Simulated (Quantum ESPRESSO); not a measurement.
# SiC (Moissanite 3C): from the cell to the phonon bands, part 2 of 5

Wanted: phonon bands, density of states and zone-centre response of SiC (Moissanite 3C).

Quantum ESPRESSO 7.5; DFT PBE, scalar-relativistic, plane waves, PseudoDojo norm-conserving pseudopotentials.

So far. Step 2 (A probe with smearing): A gap of 1.4 eV opens on this mesh, so the crystal is taken as an insulator; the start stands at 3.3 GPa. Step 4 (Ground state): The cell stands at 0.002 GPa, close enough for phonons.

## (5) Phonons on a q mesh

Linear response treats each wavevector in the unit cell, with no supercell; the 4×4×4 mesh fixes the range of the force constants to be had.

File ph.in:

```
phonons
&INPUTPH
  prefix = 'x'
  outdir = './tmp'
  fildyn = 'x.dyn'
  tr2_ph = 1.0d-18
  epsil  = .true.
  ldisp  = .true.
  nq1    = 4
  nq2    = 4
  nq3    = 4
/
```

Launch:

```sh
OMP_NUM_THREADS=1 mpirun -n 4 ph.x -nk 4 -in ph.in > ph.out
```

Numbers of over 12 decimals in the logs are rounded to 6 here.

The program printed:

```text
[banners, grids, parts of the stress and lines that vanish by symmetry left out]
[banner, memory and clock lines left out]
Program PHONON v.7.5

[...]
Exchange-correlation= PBE
                           (   1   4   3   4   0   0   0)
[...]
(   8 q-points):
[...]
kinetic-energy cut-off    =      90.0000  Ry
     charge density cut-off    =     360.0000  Ry
     convergence threshold     =      1.0E-18
[...]
Exchange-correlation= PBE
                           (   1   4   3   4   0   0   0)
[...]
q = (   0.0000000   0.0000000   0.0000000 )
     25 Sym.Ops. (with q -> -q+G )
     G cutoff =  624.6847  (  16361 G-vectors)     FFT grid: ( 36, 36, 36)
     number of k points=    72
[...]
Mode symmetry, T_d (-43m)  point group:
[...]
Dielectric constant
[...]
End of electric fields calculation
          Dielectric constant in cartesian axis
          (       6.964883668      -0.000000000       0.000000000 )
          (      -0.000000000       6.964883668       0.000000000 )
          (       0.000000000       0.000000000       6.964883668 )
          Effective charges (d Force / dE) in cartesian axis without acoustic sum rule applied (asr)
           atom    1  Si    Mean Z*:        2.68912
      Ex  (        2.68912       -0.00000        0.00000 )
      Ey  (       -0.00000        2.68912       -0.00000 )
      Ez  (        0.00000       -0.00000        2.68912 )
           atom    2  C     Mean Z*:       -2.69050
      Ex  (       -2.69050        0.00000        0.00000 )
      Ey  (        0.00000       -2.69050        0.00000 )
      Ez  (        0.00000        0.00000       -2.69050 )
          Effective charges Sum: Mean:       -0.00137
[...]
Effective charges (d Force / dE) in cartesian axis with asr applied:
           atom    1  Si    Mean Z*:        2.68981
[...]
atom    2  C     Mean Z*:       -2.68981
[...]
Representation #   1 modes #   1   2   3
[...]
End of self-consistent calculation
     Convergence has been achieved
     Representation #   2 modes #   4   5   6
[...]
End of self-consistent calculation
     Convergence has been achieved
[...]
Dielectric constant in cartesian axis
          (       6.964883668      -0.000000000       0.000000000 )
          (      -0.000000000       6.964883668       0.000000000 )
          (       0.000000000       0.000000000       6.964883668 )
          Effective charges (d Force / dE) in cartesian axis without acoustic sum rule applied (asr)
           atom    1  Si    Mean Z*:        2.68912
      Ex  (        2.68912       -0.00000        0.00000 )
      Ey  (       -0.00000        2.68912       -0.00000 )
      Ez  (        0.00000       -0.00000        2.68912 )
           atom    2  C     Mean Z*:       -2.69050
      Ex  (       -2.69050        0.00000        0.00000 )
      Ey  (        0.00000       -2.69050        0.00000 )
      Ez  (        0.00000        0.00000       -2.69050 )
          Effective charges Sum: Mean:       -0.00137
[...]
Effective charges (d Force / dE) in cartesian axis with asr applied:
           atom    1  Si    Mean Z*:        2.68981
[...]
atom    2  C     Mean Z*:       -2.68981
[...]
Effective charges (d P / du) in cartesian axis
[...]
q = (    0.000000000   0.000000000   0.000000000 )
[...]
freq (    1) =      -0.040733 [THz] =      -1.358714 [cm-1]
     freq (    2) =      -0.040733 [THz] =      -1.358714 [cm-1]
     freq (    3) =      -0.040733 [THz] =      -1.358714 [cm-1]
     freq (    4) =      23.294482 [THz] =     777.020283 [cm-1]
     freq (    5) =      23.294482 [THz] =     777.020283 [cm-1]
     freq (    6) =      23.294482 [THz] =     777.020283 [cm-1]
[...]
Mode symmetry, T_d (-43m)  point group:
     freq (   1-   3) =         -1.4  [cm-1]   --> T_2  G_15 P_4   I+R
     freq (   4-   6) =        777.0  [cm-1]   --> T_2  G_15 P_4   I+R
[...]
Mode symmetry, C_3v (3m)   point group:
[...]
Representation #   1 mode #   1
[...]
End of self-consistent calculation
     Convergence has been achieved
     Representation #   2 mode #   2
[...]
End of self-consistent calculation
     Convergence has been achieved
     Representation #   3 modes #   3   4
[...]
Convergence has been achieved
     Representation #   4 modes #   5   6
[...]
Convergence has been achieved
[...]
q = (   -0.250000000   0.250000000  -0.250000000 )
[...]
freq (    1) =       5.850214 [THz] =     195.142131 [cm-1]
     freq (    2) =       5.850214 [THz] =     195.142131 [cm-1]
     freq (    3) =      11.885718 [THz] =     396.464884 [cm-1]
     freq (    4) =      22.858579 [THz] =     762.480125 [cm-1]
     freq (    5) =      22.858579 [THz] =     762.480125 [cm-1]
     freq (    6) =      26.928844 [THz] =     898.249555 [cm-1]
[...]
Mode symmetry, C_3v (3m)   point group:
     freq (   1-   2) =        195.1  [cm-1]   --> E    L_3
     freq (   3-   3) =        396.5  [cm-1]   --> A_1  L_1
     freq (   4-   5) =        762.5  [cm-1]   --> E    L_3
     freq (   6-   6) =        898.2  [cm-1]   --> A_1  L_1
[...]
Mode symmetry, C_3v (3m)   point group:
[...]
Representation #   1 mode #   1
[...]
Convergence has been achieved
     Representation #   2 mode #   2
[...]
Convergence has been achieved
     Representation #   3 modes #   3   4
[...]
Convergence has been achieved
     Representation #   4 modes #   5   6
[...]
Convergence has been achieved
[...]
q = (    0.500000000  -0.500000000   0.500000000 )
[...]
freq (    1) =       7.765340 [THz] =     259.023877 [cm-1]
     freq (    2) =       7.765340 [THz] =     259.023877 [cm-1]
[...]
Mode symmetry, C_3v (3m)   point group:
     freq (   1-   2) =        259.0  [cm-1]   --> E    L_3
     freq (   3-   3) =        600.5  [cm-1]   --> A_1  L_1
     freq (   4-   5) =        750.2  [cm-1]   --> E    L_3
     freq (   6-   6) =        815.5  [cm-1]   --> A_1  L_1
[...]
Mode symmetry, C_2v (mm2)  point group:
[...]
Convergence has been achieved
[...]
Convergence has been achieved
[...]
Convergence has been achieved
[...]
Convergence has been achieved
[...]
q = (    0.000000000   0.500000000   0.000000000 )
[...]
Mode symmetry, C_2v (mm2)  point group:
     freq (   1-   1) =        271.7  [cm-1]   --> B_1  D_3  S_3
     freq (   2-   2) =        271.7  [cm-1]   --> B_2  D_4  S_4
     freq (   3-   3) =        393.8  [cm-1]   --> A_1  D_1  S_1
     freq (   4-   4) =        760.2  [cm-1]   --> B_1  D_3  S_3
     freq (   5-   5) =        760.2  [cm-1]   --> B_2  D_4  S_4
     freq (   6-   6) =        901.4  [cm-1]   --> A_1  D_1  S_1
[...]
Mode symmetry, C_s (m)     point group:
[...]
q = (    0.750000000  -0.250000000   0.750000000 )
[...]
Mode symmetry, C_s (m)     point group:
     freq (   1-   1) =        324.5  [cm-1]   --> A''
     freq (   2-   2) =        397.4  [cm-1]   --> A'
     freq (   3-   3) =        531.6  [cm-1]   --> A'
     freq (   4-   4) =        745.7  [cm-1]   --> A''
     freq (   5-   5) =        751.9  [cm-1]   --> A'
     freq (   6-   6) =        838.7  [cm-1]   --> A'
[...]
Mode symmetry, C_s (m)     point group:
[...]
q = (    0.500000000   0.000000000   0.500000000 )
[...]
Mode symmetry, C_s (m)     point group:
     freq (   1-   1) =        286.3  [cm-1]   --> A''
     freq (   2-   2) =        390.6  [cm-1]   --> A'
     freq (   3-   3) =        477.3  [cm-1]   --> A'
     freq (   4-   4) =        742.6  [cm-1]   --> A''
     freq (   5-   5) =        762.9  [cm-1]   --> A'
     freq (   6-   6) =        856.3  [cm-1]   --> A'
[...]
Mode symmetry, D_2d (-42m) point group:
[...]
Representation #   3 modes #   3   4
[...]
Convergence has been achieved
     Representation #   4 modes #   5   6
[...]
Convergence has been achieved
[...]
q = (    0.000000000  -1.000000000   0.000000000 )
[...]
freq (    5) =      22.316858 [THz] =     744.410259 [cm-1]
     freq (    6) =      24.132335 [THz] =     804.968062 [cm-1]
[...]
Mode symmetry, D_2d (-42m) point group:
     freq (   1-   2) =        361.1  [cm-1]   --> E    X_5  W_3
     freq (   3-   3) =        621.9  [cm-1]   --> B_2  X_3  W_2
     freq (   4-   5) =        744.4  [cm-1]   --> E    X_5  W_3
     freq (   6-   6) =        805.0  [cm-1]   --> A_1  X_1  W_1
[...]
Mode symmetry, S_4 (-4)    point group:
[...]
Convergence has been achieved
[...]
Convergence has been achieved
[...]
Convergence has been achieved
[...]
Convergence has been achieved
     Representation #   5 mode #   5
[...]
End of self-consistent calculation
     Convergence has been achieved
     Representation #   6 mode #   6
[...]
End of self-consistent calculation
     Convergence has been achieved
[...]
q = (   -0.500000000  -1.000000000   0.000000000 )
[...]
freq (    1) =      11.822330 [THz] =     394.350474 [cm-1]
     freq (    2) =      13.630845 [THz] =     454.676050 [cm-1]
     freq (    3) =      15.764057 [THz] =     525.832328 [cm-1]
     freq (    4) =      21.560868 [THz] =     719.193156 [cm-1]
     freq (    5) =      22.633019 [THz] =     754.956243 [cm-1]
     freq (    6) =      25.053293 [THz] =     835.687885 [cm-1]
[...]
Mode symmetry, S_4 (-4)    point group:
     freq (   1-   1) =        394.4  [cm-1]   --> B    W_3
     freq (   2-   2) =        454.7  [cm-1]   --> E*   W_2
     freq (   3-   3) =        525.8  [cm-1]   --> E    W_4
     freq (   4-   4) =        719.2  [cm-1]   --> A    W_1
     freq (   5-   5) =        755.0  [cm-1]   --> E*   W_2
     freq (   6-   6) =        835.7  [cm-1]   --> B    W_3
```

Run time: 46 min. Hardware: 4 MPI ranks of Arm Neoverse V1, shared host.

Numbers from this step:

```
miss of the charge sum rule                                        : 0.001380 e
largest acoustic frequency at the zone centre before the sum rule  : -1.36 cm⁻¹
highest optical zone-centre mode (no LO-TO term)                   : 777.0 cm⁻¹
lowest optical zone-centre mode                                    : 777.0 cm⁻¹
mean high-frequency dielectric constant                            : 6.965
largest Born charge in size (third of the trace)                   : 2.691 e
lowest mode on the q mesh (acoustic ones at the zone centre apart) : 195.1 cm⁻¹
```

Frequencies (cm⁻¹) at each irreducible wavevector; negative means imaginary. Frequencies by wavevector:

| q (fractions) | star | mode 1 | mode 2 | mode 3 | mode 4 | mode 5 | mode 6 |
| --- | --- | --- | --- | --- | --- | --- | --- |
| 0 0 0 | 1 | -1.36 | -1.36 | -1.36 | 777 | 777 | 777 |
| 0 0 0.25 | 8 | 195.1 | 195.1 | 396.5 | 762.5 | 762.5 | 898.2 |
| 0 0 -0.5 | 4 | 259 | 259 | 600.5 | 750.2 | 750.2 | 815.5 |
| 0 0.25 0.25 | 6 | 271.7 | 271.7 | 393.8 | 760.2 | 760.2 | 901.4 |
| 0 0.25 -0.5 | 24 | 324.5 | 397.4 | 531.6 | 745.7 | 751.9 | 838.7 |
| 0 0.25 -0.25 | 12 | 286.3 | 390.6 | 477.4 | 742.6 | 762.9 | 856.3 |
| 0 -0.5 -0.5 | 3 | 361.1 | 361.1 | 621.9 | 744.4 | 744.4 | 805 |
| 0.25 -0.5 -0.25 | 6 | 394.4 | 454.7 | 525.8 | 719.2 | 755 | 835.7 |

Born charge (rows field, columns displacement), before the sum rule (e), principal values of the symmetric part by kind of site:

```
atom  atoms with these values    low  middle   high   mean
 Si1                        1   2.69    2.69   2.69   2.69
  C2                        1  -2.69   -2.69  -2.69  -2.69
```

In full for C2:

```
-2.69  0.00  0.00
 0.00 -2.69  0.00
 0.00  0.00 -2.69
```

High-frequency dielectric tensor:

```
6.96 0.00 0.00
0.00 6.96 0.00
0.00 0.00 6.96
```

The acoustic modes at Γ come out as far as 1.4 cm⁻¹ from zero, where they should vanish, a small numerical error; the Born charges miss their sum rule by 0.0014 e, which is good.

## (6) Fourier transform to real space

The dynamical matrices of the mesh are Fourier-transformed to force constants in real space, after the long-range dipole part is taken out.

File q2r.in:

```
&INPUT
  fildyn = 'x.dyn'
  zasr   = 'crystal'
  flfrc  = 'x.fc'
/
```

Launch:

```sh
q2r.x < q2r.in > q2r.out
```

The program printed:

```text
[banners, grids, parts of the stress and lines that vanish by symmetry left out]
[banner, memory and clock lines left out]
Program Q2R v.7.5

  reading grid info from file x.dyn0

  reading force constants from file x.dyn1
 macroscopic fields = T
   6.96488  -0.00000   0.00000
  -0.00000   6.96488   0.00000
[...]
na=            1
[...]
na=            2
[...]
0.00000  -2.69050   0.00000
   0.00000   0.00000  -2.69050
  Norm of the difference between old and new effective charges:    0.00168358
  alpha Ewald:    1.735235
  nqs=            1
 q=   0.00000000  0.00000000  0.00000000
  reading force constants from file x.dyn2
  alpha Ewald:    1.735235
  nqs=            8
 q=  -0.25000000  0.25000000 -0.25000000
[...]
reading force constants from file x.dyn7
  alpha Ewald:    1.735235
  nqs=            3
[...]
reading force constants from file x.dyn8
  alpha Ewald:    1.735235
  nqs=            6
[...]
q=   0.00000000 -0.50000000 -1.00000000
 q=   0.00000000  0.50000000 -1.00000000

      q-space grid ok, #points =   64

      fft-check success (sum of imaginary terms < 10^-12)
```

It took 0.46 s on 1 thread.

## (7) Dispersion

From the force constants any wavevector is cheap; points of the mesh come back as solved, but for the sum rule and, in polar crystals, the LO-TO term at Γ; the rest is interpolation.

File matdyn.in:

```
&INPUT
  asr              = 'crystal'
  flfrc            = 'x.fc'
  flfrq            = 'x.freq'
  flvec            = 'x.modes'
  q_in_band_form   = .true.
  q_in_cryst_coord = .true.
/
8
  0.0000000   0.0000000   0.0000000  12  ! GAMMA
  0.0000000   0.5000000   0.5000000  12  ! X
  0.0000000   0.6250000   0.3750000   1  ! U
 -0.3750000   0.3750000  -0.0000000  12  ! K
  0.0000000   0.0000000   0.0000000  12  ! GAMMA
  0.0000000   0.5000000  -0.0000000  12  ! L
 -0.2500000   0.5000000   0.2500000  12  ! W
  0.0000000   0.5000000   0.5000000   1  ! X
```

Launch:

```sh
matdyn.x -in matdyn.in > matdyn.out
```

The program printed:

```text
[banner, memory and clock lines left out]
Program MATDYN v.7.5

 mass for atomic type   1 not given; uses mass from file x.fc
 mass for atomic type   2 not given; uses mass from file x.fc
 Norm of the difference between old and new effective charges:    1.2015e-16

 Norm of the difference between old and new force-constants:   9.50268e-07
```

Wall time 0.47 s (1 thread).

Numbers from this step:

- lowest frequency on the path: 0 cm⁻¹

Matdyn.x, sum rule crystal. The phonon branches at the labelled points (cm⁻¹):

| point | branch 1 | branch 2 | branch 3 | branch 4 | branch 5 | branch 6 |
| --- | --- | --- | --- | --- | --- | --- |
| Γ | 0 | 0 | 0 | 777 | 777 | 945 |
| halfway | 272 | 272 | 394 | 760 | 760 | 901 |
| X | 361 | 361 | 622 | 744 | 744 | 805 |
| halfway | 359 | 389 | 603 | 739 | 743 | 816 |
| U | 349 | 436 | 556 | 734 | 739 | 837 |
| jump to K | 349 | 436 | 556 | 734 | 739 | 837 |
| halfway | 228 | 316 | 410 | 754 | 772 | 878 |
| Γ | 0 | 0 | 0 | 777 | 777 | 945 |
| halfway | 195 | 195 | 396 | 762 | 762 | 898 |
| L | 259 | 259 | 600 | 750 | 750 | 816 |
| halfway | 324 | 384 | 548 | 743 | 748 | 837 |
| W | 394 | 455 | 526 | 719 | 755 | 836 |
| halfway | 377 | 397 | 585 | 730 | 750 | 823 |
| X | 361 | 361 | 622 | 744 | 744 | 805 |

The phonon branches as a text plot (rows in cm⁻¹):

```
    925 |******                   **********
    886 |      ***              **          **
    847 |         **     *******              ***    ********
    807 |           *****                        ****        ****
    768 |**********          ************************* ********
    728 |          *************                     ************
    689 |
    650 |
    610 |           ****                         ***          ***
    571 |          *    **                      *   **       *
    532 |         *       ***                  *      *******
    492 |        *           **               *
    453 |       *         ***  *             *          ****
    413 |      *        **   *  *           *          *  ****
    374 |           *****     ** *                   *****  *****
    335 |     *  ***     ****   *          *          *
    295 |       *            **   *       *        ***
    256 |    * *               * * *           *****
    217 |   * *                 * *      *   **
    177 |    *                   * **      **
    138 |  **                     **    * *
     98 |  *                        ***  *
     59 | *                          ** *
     20 |*                             *
         Γ           X  U|K            Γ         L        W     X
```

All branches are real along the path.

## (8) Density of states

Sums over the zone need many more wavevectors than were solved, so the interpolation is sampled on a dense mesh.

File matdyn.in:

```
&INPUT
  asr    = 'crystal'
  flfrc  = 'x.fc'
  dos    = .true.
  fldos  = 'x.dos'
  nk1    = 18
  nk2    = 18
  nk3    = 18
  deltaE = 1.0
/
```

Launch:

```sh
matdyn.x -in matdyn.in > matdyn.out
```

The program printed:

```text
[banner, memory and clock lines left out]
Program MATDYN v.7.5

 mass for atomic type   1 not given; uses mass from file x.fc
 mass for atomic type   2 not given; uses mass from file x.fc
 Norm of the difference between old and new effective charges:    1.2015e-16

 Norm of the difference between old and new force-constants:   9.50268e-07
```

Elapsed: 12 s, on 1 thread.

Read from the output:

```
share of modes beyond 3i cm⁻¹ on the dense interpolated mesh : 0
zero-point energy per atom                                   : 108.4 meV
heat capacity at 300 K                                       : 13.75 J/(mol atoms K)
vibrational entropy at 300 K                                 : 8.691 J/(mol atoms K)
```

The phonon density of states has structure finer than the step of the table below, so its rows give means over 25 cm⁻¹, whole bins alone (the curve runs from 0 to 942 cm⁻¹). Peaks (cm⁻¹: height): total 360.0: 0.0154, 750.0: 0.106, 840.0: 0.0395; C 750.0: 0.0869, 840.0: 0.036; Si 360.0: 0.0129, 528.0: 0.0126, 750.0: 0.0186, 840.0: 0.00353.

Tetrahedra. Phonon density of states against wavenumber; means over each step; values in 1/cm⁻¹/cell:

| wavenumber (cm⁻¹) | total | C | Si |
| --- | --- | --- | --- |
| 25 | 1.3e-5 | 1.8e-6 | 8.4e-6 |
| 50 | 7.1e-5 | 2.2e-5 | 5.1e-5 |
| 75 | 2.1e-4 | 6.5e-5 | 1.5e-4 |
| 100 | 4.3e-4 | 1.3e-4 | 3.1e-4 |
| 125 | 6.9e-4 | 2.0e-4 | 4.9e-4 |
| 150 | 0.00109 | 3.1e-4 | 7.9e-4 |
| 175 | 0.00159 | 4.4e-4 | 0.00115 |
| 200 | 0.00230 | 6.2e-4 | 0.00169 |
| 225 | 0.00340 | 8.8e-4 | 0.00252 |
| 250 | 0.00562 | 0.00140 | 0.00423 |
| 275 | 0.00875 | 0.00207 | 0.00668 |
| 300 | 0.00984 | 0.00215 | 0.00769 |
| 325 | 0.0112 | 0.00223 | 0.00902 |
| 350 | 0.0136 | 0.00237 | 0.0112 |
| 375 | 0.0109 | 0.00169 | 0.00925 |
| 400 | 0.00753 | 0.00113 | 0.00640 |
| 425 | 0.00757 | 0.00103 | 0.00654 |
| 450 | 0.00423 | 6.7e-4 | 0.00356 |
| 475 | 0.00294 | 5.5e-4 | 0.00239 |
| 500 | 0.00460 | 6.7e-4 | 0.00393 |
| 525 | 0.0104 | 7.8e-4 | 0.00962 |
| 550 | 0.00808 | 4.6e-4 | 0.00762 |
| 575 | 0.00358 | 1.6e-4 | 0.00342 |
| 600 | 0.00114 | 3.7e-5 | 0.00110 |
| 625 | 6.9e-5 | 1.1e-6 | 6.6e-5 |
| 650 | 0 | 0 | 0 |
| 675 | 0 | 0 | 0 |
| 700 | 0 | 0 | 0 |
| 725 | 0.00671 | 0.00620 | 5.1e-4 |
| 750 | 0.0595 | 0.0487 | 0.0108 |
| 775 | 0.0139 | 0.0104 | 0.00343 |
| 800 | 1.7e-4 | 1.7e-4 | 5.2e-6 |
| 825 | 0.0103 | 0.00958 | 7.6e-4 |
| 850 | 0.0186 | 0.0165 | 0.00208 |
| 875 | 0.00553 | 0.00442 | 0.00111 |
| 900 | 0.00337 | 0.00253 | 8.4e-4 |
| 925 | 0.00186 | 0.00134 | 5.2e-4 |

Harmonic thermodynamic functions per atom, summed over the density of states scaled to three modes an atom; melting is ignored. Thermodynamic functions:

```
T (K)  F_vib (meV/atom)  S (J/mol-atom/K)  C_V (J/mol-atom/K)
    0             108.4                 0                   0
   50             108.4             0.069               0.255
  100             108.2             0.756               2.274
  200             105.8             4.203               8.452
  300             99.16             8.691               13.75
  400             87.81             13.17               17.29
  500             71.99             17.29               19.51
  600             52.13             20.98               20.94
  700             28.64             24.28               21.89
  800              1.91             27.25               22.55
  900            -27.74             29.93               23.02
 1000            -60.06             32.38               23.36
```

At 300 K the heat capacity has reached 55 % of the Dulong-Petit value.

[end of part 2 of 5]

[Host names and launcher messages were left out of these logs when they were recorded.]

[Logs are printed without paths, hosts, clocks, repeated set-up lines and the standing remarks that a program may print on its own settings, such as how far it seeks lower states.]

[Hosts, paths, dates, database ids (printed as entryN), source tags and the programs' standing remarks are cut or masked in the printed files.]
